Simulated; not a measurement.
Level of theory: DFT PBE, scalar-relativistic, plane waves, PAW. Cutoff 420 eV, Γ-centred meshes of about 0.25 Å⁻¹ or finer for metals and 0.3 Å⁻¹ for insulators (2π included), Gaussian smearing. Collinear spin where magnetic atoms keep a moment.

These are static total energies at zero pressure.

Two relaxed structures of MoBr₂:

A. (ferromagnetic moments up to 1.1 μB) Space group C2/m (No. 12), monoclinic, a = 6.605 Å, b = 3.379 Å, c = 7.448 Å, β = 93.1°. Mo has 6 Br at 2.64 Å; around Br lie 3 Mo at 2.64 Å.

B. (ferromagnetic moments up to 1.5 μB) Space group R-3m (No. 166), trigonal, a = 3.728 Å, c = 21.675 Å. Mo has 6 Br at 2.64 Å; Br has 3 Mo at 2.64 Å.

Question: Which is lower in energy, and by how much?

Answer: A is lower, by 9 meV/atom. A has space group C2/m (No. 12), 27.7 Å³/atom and no gap on its mesh; B has the cadmium chloride type, space group R-3m (No. 166), 29.0 Å³/atom and no gap. Both come from trial cells of a structure search, whose lowest cell (P2_1/m, 27.0 Å³/atom) lies 87 meV/atom below the lower of the two.

For metals, differences of a few meV/atom aren't resolved. No dispersion correction is applied, so the spacing and binding between layers, chains or molecules are poorly described (C2/m, R-3m), and this can change margins and order among such cells. Another magnetic order may lie lower. Cells relaxed within their symmetry can be saddle points. Some candidate types were left out of the draw beforehand, so a known form may be missing.

Timing: 3 of the runs behind this (PBE cell relaxation; inputs of 3 to 6 atoms) took 99 s to 5.4 min of wall time each, on 1 to 4 threads of Intel Xeon at 2.7 GHz. Launch command of the longest: `dft run input.yaml --threads 4 --pin off --max-ram 10240MiB --backend cpu --events-out ev --progress --plain --runs-dir out`. The hosts were shared with other jobs. The program was a development build.
